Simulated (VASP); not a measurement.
Crystal: Zn4Te3O.

```
Zn Te O
1.0
     3.14836    0.00000    0.00000
     0.00000    3.14836    0.00000
     0.00000    0.00000   15.47561
Zn Te O
4 3 1
Cartesian
  0.0000 0.0000 13.3620
  0.0000 0.0000 2.1136
  0.0000 0.0000 5.8508
  0.0000 0.0000 9.6248
  1.5742 1.5742 3.9634
  1.5742 1.5742 7.7378
  1.5742 1.5742 11.5122
  1.5742 1.5742 0.0000
```

The cell was built by a generator and needn't be a form met in nature.

```yaml
Program: VASP 6.6.1
Task: relaxation of cell and atoms
Functional: PBE
Potentials_or_basis: VASP PAW PBE potentials, release 64 (Zn, Te, O)
Cutoff: 520 eV
k_mesh: 4 × 4 × 1
Occupations: gaussian, width 0.15 eV
Spin: no spin polarisation
```

At the start: pressure 7.8 GPa; volume 19.17 Å³/atom.

Where does the relaxation end?

Over 23 steps the energy falls by 490.5 meV/atom and the volume is 19.83 Å³/atom (+3.4 %); space group P4/mmm (No. 123, to 0.05 Å).

The path:
| step | energy change (eV) | largest force (eV/Å) | pressure (GPa) | volume (Å³) |
| --- | --- | --- | --- | --- |
| 1 | 0.0000 | 2.6521 | 7.85 | 153.40 |
| 2 | -0.9557 | 1.7953 | -1.55 | 175.21 |
| 3 | -0.9815 | 1.6613 | -2.76 | 179.37 |
| 4 | -1.4525 | 1.6887 | -2.47 | 175.39 |
| 5 | -2.7637 | 1.3554 | -0.84 | 163.76 |
| 6 | 1.1216 | 15.3888 | 25.55 | 141.88 |
| 7 | -2.8875 | 1.2170 | -0.24 | 161.97 |
| 8 | -3.1121 | 0.8116 | 5.93 | 152.17 |
| 9 | -3.1731 | 0.7605 | 3.19 | 156.05 |
| 10 | -3.4398 | 0.6468 | 1.77 | 160.56 |
| 11 | -3.4411 | 0.6385 | 1.31 | 161.03 |
| 12 | -3.5274 | 0.5059 | -0.43 | 164.63 |
| 13 | -3.5481 | 0.4276 | -2.16 | 168.57 |
| 14 | -3.6126 | 0.4541 | -2.08 | 167.06 |
| 15 | -3.7520 | 0.4984 | -0.93 | 162.58 |
| 16 | -3.6830 | 1.0465 | 2.16 | 153.85 |
| 17 | -3.7876 | 0.5167 | -0.28 | 159.91 |
| 18 | -3.7906 | 0.5759 | -0.33 | 159.04 |
| 19 | -3.8519 | 0.3926 | 0.47 | 157.15 |
| 20 | -3.8809 | 0.2409 | 1.65 | 154.45 |
| 21 | -3.9157 | 0.1838 | 0.49 | 157.44 |
| 22 | -3.9180 | 0.2235 | 0.00 | 158.54 |
| 23 | -3.9236 | 0.0585 | -0.18 | 158.63 |

Final structure:
```xyz
8
Lattice="3.1648 0.0000 0.0000 0.0000 3.1648 0.0000 0.0000 0.0000 15.8375" Properties=species:S:1:pos:R:3 pbc="T T T"
Zn    0.0000    0.0000   14.6062
Zn    0.0000    0.0000    1.2313
Zn    0.0000    0.0000    5.6633
Zn    0.0000    0.0000   10.1742
Te    1.5824    1.5824    3.4888
Te    1.5824    1.5824    7.9187
Te    1.5824    1.5824   12.3487
O     1.5824    1.5824    0.0000
```

Caveat: the k mesh is coarse (spacing up to 0.50 Å⁻¹), so the values aren't converged.

Time and hardware: the PBE cell relaxation behind this (8 atoms in its input) took 5.8 min (wall time) on one MPI rank of Intel Xeon Platinum 8488C (Sapphire Rapids). Launch command: `mpirun -np 1 vasp_std > vasp.out`. The host was shared, so the time is rough.
